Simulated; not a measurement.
## Notes on BN

```yaml
crystal:
  lattice:
    - [2.42778, 4.20505, 0.00000]
    - [-4.85557, 0.00000, 0.00000]
    - [0.00000, 0.00000, 4.75591]
  atoms:
    - { symbol: N, position: [0.66670, 0.33340, 0.82638] }
    - { symbol: N, position: [0.33330, 0.66670, 0.32638] }
    - { symbol: B, position: [0.00000, 0.00000, 0.55634] }
    - { symbol: B, position: [0.00000, 0.00000, 0.05634] }
    - { symbol: B, position: [0.51147, 0.02294, 0.55629] }
    - { symbol: B, position: [0.48853, 0.51147, 0.05630] }
    - { symbol: B, position: [0.97706, 0.48853, 0.55629] }
    - { symbol: B, position: [0.48853, 0.97706, 0.05630] }
    - { symbol: B, position: [0.51147, 0.48853, 0.55629] }
    - { symbol: B, position: [0.02294, 0.51147, 0.05630] }
    - { symbol: N, position: [0.83242, 0.66484, 0.29884] }
    - { symbol: N, position: [0.16758, 0.83242, 0.79884] }
    - { symbol: N, position: [0.33517, 0.16759, 0.29884] }
    - { symbol: N, position: [0.16758, 0.33516, 0.79884] }
    - { symbol: N, position: [0.83242, 0.16759, 0.29884] }
    - { symbol: N, position: [0.66483, 0.83242, 0.79884] }
```

Method: r2SCAN, no spin polarisation; PAW, plane waves to 500 eV, 8×8×7 Γ-centred mesh, fermi-dirac occupations (width 0.1 eV), atoms fixed.

Charges: Bader charges in e: B +1.86, N -1.86. In the mean B gives up most and N takes most.
Stress: The pressure is -27.7 GPa (compression positive), so with the atoms held at these fractions the cell would first shrink; the forces are large, so a full relaxation may end otherwise. The principal stresses -163.1, 40.1, 40.1 GPa differ, so its shape would change too.
At the Fermi level: It is a metal, with about 1.5 states/eV a cell as the mean within 0.25 eV of the Fermi level, mostly N p (69 %) and B s (23 %).
Formation energy: 1.21 eV an atom against the elements' usual phases (free molecules for gases, crystals otherwise, with no correction for O₂ or N₂), so at this geometry it isn't bound against them. Relaxing would lower it.
Forces: The largest is on B5 (and as large on other atoms): 1.82 eV/Å, components (1.57, -0.91, 0.14). It makes 113° with the line to a nearest neighbour, N13 at 1.82 Å.

Origin: a known structure type with other elements, at an estimated volume, so it need not be a known compound. Caveats: atoms or cell far from equilibrium.

The run behind this (16 atoms in its input) needed 2.9 min of wall time on one thread (processor not recorded). The program was a development build.
